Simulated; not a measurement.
The cell is CdSe as a honeycomb monolayer; cell and atoms were relaxed with r2SCAN. The sheet's in-plane cell has a = 4.413 Å, b = 4.413 Å (γ = 120.0°), and its outermost atoms lie 0.11 Å apart along the normal. Cd has 3 Se at 2.55 Å; Se has 3 Cd at 2.55 Å.

```
CELL_PARAMETERS angstrom
4.41311 0.00000 0.00000
-2.20655 3.82186 0.00000
0.00000 0.00000 24.60000
ATOMIC_POSITIONS crystal
Cd 0.33333 0.66667 0.33106
Se 0.66667 0.33333 0.33561
```
Periodic in the plane only; c spans the vacuum.

4 runs of the program on this cell differ in the functional (and in the settings that go with it). Levels are in eV from each run's valence top; v1 is the last filled band, c1 the first empty one.

Run A, mean stress 0.0 N/m (compression positive):
```
point     v5     v3     v1    c1    c2    c3
    Γ  -7.67  -1.15   0.00  1.66  5.52  5.89
    M  -7.68  -3.67  -0.20  3.78  4.77  7.59
    K  -7.70  -3.50  -0.06  4.80  5.81  7.35
```

Run B, mean stress -0.3 N/m (compression positive):
```
point     v5     v3     v1    c1    c2    c3
    Γ  -8.96  -1.36   0.00  3.08  6.52  6.88
    M  -8.97  -3.96  -0.34  5.27  6.14  8.81
    K  -8.99  -3.77  -0.19  6.23  7.51  8.59
```

Run C, mean stress -1.4 N/m (compression positive):
```
point     v5     v3     v1    c1    c2    c3
    Γ  -7.41  -1.13  -0.05  0.91  5.18  5.54
    M  -7.42  -3.76  -0.15  3.15  4.21  7.05
    K  -7.43  -3.62   0.00  4.21  5.19  6.87
```

Run D, mean stress 0.0 N/m (compression positive):
```
point     v5     v3     v1    c1    c2    c3
    Γ  -8.75  -1.33   0.00  2.79  6.22  6.56
    M  -8.76  -3.95  -0.31  5.01  5.87  8.49
    K  -8.78  -3.77  -0.17  5.94  7.21  8.35
```

Question: Match the runs to LDA, r2SCAN, PBE0, r2SCAN0.

Answer: A is r2SCAN, B is r2SCAN0, C is LDA, D is PBE0. In order of the gap: LDA 0.91, r2SCAN 1.66, PBE0 2.79, r2SCAN0 3.08 eV.

These are computed values for a spin-unpolarised cell that may be hypothetical; none is a measurement.

The runs are scalar-relativistic, without spin-orbit coupling.

The stress of a hybrid is loosely converged in these runs.

The meshes of the hybrids are coarse, so their gaps aren't converged to the digits shown.

Wall time of the runs with 2 atoms in the input: LDA single point, 5.2 s on 2 threads; PBE band structure, 8.5 s on 2 threads; r2SCAN single point, 13 s on 2 threads; PBE relaxation, 15 s on one NVIDIA H100 GPU, with 2 threads; r2SCAN relaxation, 20 s on one NVIDIA H100 GPU, with 2 threads; r2SCAN0 single point, 44 s on one NVIDIA H100 GPU, with 2 threads; PBE0 single point, 59 s on one NVIDIA H100 GPU, with 2 threads. They ran on 2 threads of AMD EPYC 7R13 (Zen 3), plus one NVIDIA H100 GPU for 4 of the runs. The times give a sense of scale, and aren't a controlled comparison. The hosts were shared, so the times are rough. The program was a development build.
